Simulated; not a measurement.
Structures of Cd3C: which is lowest?

Plane-wave DFT with scalar-relativistic PAW potentials, cutoff 500 eV, Γ-centred meshes chosen by cell and gap, Gaussian smearing with energies taken to zero width. Every cell was relaxed (cell and atoms) in a run of its own, within the symmetry of its start. Functional: r2SCAN.

Relaxed structures (starts from databases or built by putting these elements on another compound's sites):
A. Fm-3m, 4 atoms in the computed cell, a = 6.559 Å; sites (symmetry × multiplicity) Cd -43m × 8 + m-3m × 4, C m-3m × 4; start: built
B. Pm-3m, 4 atoms in the computed cell, a = 4.118 Å; sites (symmetry × multiplicity) Cd 4/mm.m × 3, C m-3m × 1; start: built

**Question.** Rank them by energy. Could pressure change the order?

**Answer.**
```tsv
structure	group	E − E(lowest) (meV/atom)	V (Å³/atom)	gap on mesh (eV)
B	Pm-3m	0.0	17.46	0.00
A	Fm-3m	24.1	17.63	0.00
```

B is lowest, 24 meV/atom under A. The lowest is also the densest of these, so pressure wouldn't bring one of the others in at first order. Other structures may lie lower than all of these, and vibrations aren't counted.

Of two timed runs behind this (r2SCAN cell relaxation; inputs of 4 atoms), the shorter needed 43 s of wall time and the longer 49 s, on one thread of Intel Xeon 6975P-C (Granite Rapids). The hosts were shared, so the times are rough. The program was a development build.
